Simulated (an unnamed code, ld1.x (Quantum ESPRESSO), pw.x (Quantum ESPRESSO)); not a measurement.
# boron: does the ultrasoft potential hold in the solid?

| Property | Result |
| --- | --- |
| Element | boron |
| Generator | ld1.x (Quantum ESPRESSO) 7.5 |
| Type | ultrasoft |
| Functional | PBE |
| Relativity | scalar-relativistic |
| Frozen core | [He] |
| Valence charge | 3 |
| Reference configuration | 2s2 2p1 |
| Partial waves | 2s (bound): rcut 1.60, rcutus 1.95 bohr; 2s channel at 0.05 Ry: rcut 1.60, rcutus 1.95 bohr; 2p (bound): rcut 2.45, rcutus 2.85 bohr; 2p channel at 1.1 Ry: rcut 2.45, rcutus 2.85 bohr |
| Local potential | all-electron potential smoothed inside 2.00 bohr (lloc = -1) |
| Core correction | none |
| Augmentation charge | PSQ, inside the norm-conserving radii |

Atomic tests: cutoffs needed: 8 Ry and 10 Ry (the cutoffs (Ry, on a coarse ladder) from which the occupation-weighted sum of valence levels, in a spherical-Bessel basis at the reference potential, stays within 10 and 1 mRy of its value at 400 Ry); ghost test: no extra level below or beside the all-electron valence levels (s, p, d, f tested) (spherical-Bessel basis up to 400 Ry, 20 bohr box); configuration tests: 2 of 7 tests not solved or not reliable.

Crystal test: sc B in pw.x 7.5, no spin, 17³ k-points, Fermi–Dirac smearing 0.01 Ry, cutoffs 40/320 Ry. The reference is all-electron LAPW (unnamed code) with the same functional, mesh and smearing; V0 and B0 come from Birch–Murnaghan fits to the pressures at five volumes. Errors are pseudo minus all-electron; Δ is the rms difference of the E(V) curves that follow from these fits, minima aligned, over ±6 % about the mean V0. Mesh and smearing are coarse, so the numbers serve the comparison and aren't converged zero-temperature values; the lattice is a test structure that the element need not adopt.

```json
{"V (Å³/atom)": "6.385", "P all-electron (GPa)": "12.58", "P pseudo (GPa)": "43.15"}
{"V (Å³/atom)": "6.553", "P all-electron (GPa)": "5.67", "P pseudo (GPa)": "38.41"}
{"V (Å³/atom)": "6.721", "P all-electron (GPa)": "-0.49", "P pseudo (GPa)": "33.48"}
{"V (Å³/atom)": "6.889", "P all-electron (GPa)": "-5.97", "P pseudo (GPa)": "28.51"}
{"V (Å³/atom)": "7.057", "P all-electron (GPa)": "-10.85", "P pseudo (GPa)": "23.57"}
```

All-electron: a0 = 1.886 Å (V0 = 6.71 Å³/atom), B0 = 233.9 GPa.

Pseudopotential: mean pressure error (GPa): +33.23. The pressure does not cross zero within the volumes sampled, so no fit is given. The largest radius (2.85 bohr) exceeds half the bond length (1.78 bohr), so the spheres overlap, which is one possible source of error among others. This is a poor potential for the solid. Atomic configuration tests: 2 of 7 tests not solved or not reliable.

**Question.** At the middle volume, how do free energy and pressure move when the wave cutoff is lowered (ecutrho held at 320 Ry)?

**Answer.**

| cutoff (Ry) | shift of F (meV/atom) | shift of P (GPa) |
| --- | --- | --- |
| 18 | +54.4 | +1.24 |
| 24 | +9.7 | -1.08 |
| 32 | +0.8 | +0.03 |

The run at the middle volume (165 k-points, 6 iterations) took about 1.5 s on one core of a shared host (Neoverse-V2, 96 threads, 742 GiB, load 51).
